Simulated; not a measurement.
BO (GaSe-type monolayer) at its r2SCAN geometry, run in a plane-wave code at 3 levels of theory. No spin polarisation and no zero-point or thermal motion; the cell was built from a prototype and may be hypothetical.

The r2SCAN input:
```yaml
crystal:
  lattice:
    - [2.4314860386, 0.0, 0.0]
    - [-1.2157430193, 2.1057286784, 0.0]
    - [0.0, 0.0, 29.4683200024]
  atoms:
    - { symbol: B, position: [0.3333333333, 0.6666666667, 0.4032825563] }
    - { symbol: B, position: [0.3333333333, 0.6666666667, 0.3432818898] }
    - { symbol: O, position: [0.6666666667, 0.3333333333, 0.4225128282] }
    - { symbol: O, position: [0.6666666667, 0.3333333333, 0.3240516179] }
  periodic: [true, true, false]
kpoints:
  mp_grid: { grid: [12, 12, 1] }
  band_path:
    path:
      - [0.0, 0.0, 0.0]
      - [0.5, 0.0, 0.0]
      - [0.3333333333, 0.3333333333, 0.0]
      - [-0.119792, 0.239583, 0.0]
      - [0.0, 0.5, 0.0]
      - [0.35, 0.0, 0.0]
    npoints: 1
hamiltonian:
  xc: r2scan
scf:
  occupations: { method: fixed }
  n_extra_bands: 5
output:
  forces: true
  stress: true
  eigenvalues: true
  write_density: true
  write_potential: true
  elf: true
  volumetric_format: npy
```

Main results, then, where recorded, the levels near the gap in eV from the Fermi energy (columns number the bands from 0), one row a point of the path (Γ, M, K, K–Γ (0.64), M, Γ–M (0.70)):
```
Crystal: 4 atoms, lattice volume = 150.879 Å³
Symmetry: 12 space group operations
Space group: P-6m2 (ITA 187)
```
```
Basis set: ecut = 500 eV, 3893 PW (Γ)
k-points: 19 of 144 (time reversal used)
SCF converged after 7 iterations
Free energy (F): -1452.498260 eV
Fermi energy:    -6.839010 eV
--- Forces (eV/Å), atoms counted from 1 ---
  atom   1  B       0.00000      0.00000    -0.00018
  atom   2  B       0.00000      0.00000      0.00018
  atom   3  O       0.00000      0.00000      0.00023
  atom   4  O       0.00000      0.00000    -0.00023
--- 2D stress c σ (N/m, compression-positive) ---
        0.006830       0.000000       0.000000
        0.000000       0.006830       0.000000
        0.000000       0.000000       0.000000
  P = ½ c Tr σ = 0.0068 N/m
```
```tsv
band_5	band_6	band_7	band_8	band_9	band_10	band_11
-3.762	-3.568	-3.568	-0.264	6.723	6.830	7.520
-5.733	-5.657	-3.751	-1.794	5.389	8.909	11.990
-9.222	-4.782	-3.522	-1.672	5.589	10.504	12.910
-5.044	-4.993	-4.580	0.011	7.914	8.143	8.548
-5.733	-5.657	-3.751	-1.794	5.389	8.909	11.990
-5.710	-5.354	-4.184	-0.634	6.010	9.333	10.828
```

With r2SCAN the valence top lies at K–Γ (0.64 of the way from K) and the conduction bottom at M, 5.38 eV higher; the smallest vertical gap, at Γ–M (0.70 of the way from Γ), is 6.64 eV.

r2SCANh. Against the first input these blocks differ (the band path and keys that only write files left aside):
```yaml
kpoints:
  mp_grid: { grid: [9, 9, 1] }
hamiltonian:
  xc: r2scanh
```

```
Basis set: ecut = 500 eV, 3893 PW (Γ)
k-points: 12 of 81 (time reversal used)
Exchange kernel: α = 0.1000, full range, Wigner–Seitz truncation, v(0) = 18000.3259 eV·Å³, q-mesh 9×9×1
hybrid outer 1: dexx = +2.293e-4 eV, tail = 1.94e-7 eV
hybrid outer 2: dexx = +1.329e-9 eV, tail = 6.50e-10 eV, Δε = 1.20e-4 eV, ΔF = 1.39e-3 eV/Å
hybrid SCF converged: 2 outer / 10 inner (+3 warm-up)
Free energy (F): -1452.215219 eV
Fermi energy:    -7.372007 eV
--- Forces (eV/Å), atoms counted from 1 ---
  atom   1  B       0.00000      0.00000      0.12644
  atom   2  B       0.00000      0.00000    -0.12644
  atom   3  O       0.00000      0.00000    -0.15607
  atom   4  O       0.00000      0.00000      0.15607
--- 2D stress c σ (N/m, compression-positive) ---
       -1.478977       0.000000       0.000000
        0.000000      -1.478977       0.000000
        0.000000       0.000000       0.000000
  P = ½ c Tr σ = -1.4790 N/m
```
```tsv
band_5	band_6	band_7	band_8	band_9	band_10	band_11
-3.828	-3.632	-3.632	-0.279	7.332	7.418	8.096
-5.866	-5.854	-3.928	-1.810	6.218	9.817	13.029
-9.436	-4.981	-3.694	-1.675	6.408	11.476	13.893
-5.232	-5.089	-4.690	0.001	8.635	8.760	9.264
-5.866	-5.854	-3.928	-1.810	6.218	9.817	13.029
-5.825	-5.465	-4.371	-0.648	6.867	10.234	11.448
```

r2SCANh gives an indirect gap of 6.22 eV, from K–Γ (0.64 of the way from K) to M; the least direct gap is 7.51 eV at Γ–M (0.70 of the way from Γ). The mean in-plane stress at these positions is -1.5 N/m, compression counted positive. The stress of a hybrid is loosely converged here.

PBE0. Against the first input these blocks differ (the band path and keys that only write files left aside):
```yaml
kpoints:
  mp_grid: { grid: [9, 9, 1] }
hamiltonian:
  xc: pbe0
```

```
Basis set: ecut = 420 eV, 2853 PW (Γ)
k-points: 12 of 81 (time reversal used)
Exchange kernel: α = 0.2500, full range, Wigner–Seitz truncation, v(0) = 18000.3259 eV·Å³, q-mesh 9×9×1
hybrid outer 1: dexx = +8.597e-3 eV, tail = 1.54e-5 eV
hybrid outer 2: dexx = +3.516e-7 eV, tail = 5.52e-9 eV, Δε = 2.67e-3 eV, ΔF = 9.56e-3 eV/Å
hybrid SCF converged: 2 outer / 13 inner (+3 warm-up)
Free energy (F): -1448.973294 eV
Fermi energy:    -7.989665 eV
--- Forces (eV/Å), atoms counted from 1 ---
  atom   1  B       0.00000      0.00000      0.18445
  atom   2  B       0.00000      0.00000    -0.18445
  atom   3  O       0.00000      0.00000    -0.19188
  atom   4  O       0.00000      0.00000      0.19188
--- 2D stress c σ (N/m, compression-positive) ---
       -2.391948       0.000000       0.000000
        0.000000      -2.391948       0.000000
        0.000000       0.000000       0.000000
  P = ½ c Tr σ = -2.3919 N/m
```
```tsv
band_5	band_6	band_7	band_8	band_9	band_10	band_11
-3.832	-3.635	-3.635	-0.291	7.847	7.935	8.650
-5.977	-5.910	-4.024	-1.785	7.127	10.624	14.083
-9.595	-5.100	-3.786	-1.594	7.291	12.487	14.734
-5.349	-5.122	-4.731	0.003	9.204	9.269	9.959
-5.977	-5.910	-4.024	-1.785	7.127	10.624	14.083
-5.873	-5.512	-4.477	-0.626	7.781	11.006	11.954
```

With PBE0 the valence top lies at K–Γ (0.64 of the way from K) and the conduction bottom at M, 7.12 eV higher; the smallest vertical gap, at Γ, is 8.14 eV. The mean in-plane stress at these positions is -2.4 N/m, compression counted positive. The stress of a hybrid is loosely converged here.

Small level splittings and stresses of the hybrids carry the error of their coarser meshes.

Totals of different functionals can't be compared.

The meshes of the hybrids are coarse, so their gaps aren't converged to the digits shown.

For some runs the program warns that the potential is rough where the density is thin, which bears on empty states near the vacuum.

Wall-clock times with 4 atoms in the input: PBE band structure, 4.3 s on 2 threads; r2SCAN single point, 7.6 s on 2 threads; r2SCAN relaxation, 14 s on one NVIDIA H100 GPU, with 2 threads; PBE relaxation, 25 s on one NVIDIA H100 GPU, with 2 threads; r2SCANh single point, 32 s on one NVIDIA H100 GPU, with 2 threads; PBE0 single point, 57 s on one NVIDIA H100 GPU, with 2 threads. They ran on 2 threads of AMD EPYC 7R13 (Zen 3), plus one NVIDIA H100 GPU for 4 of the runs. This isn't a like-for-like benchmark. The hosts were shared with other jobs. The program was a development build.
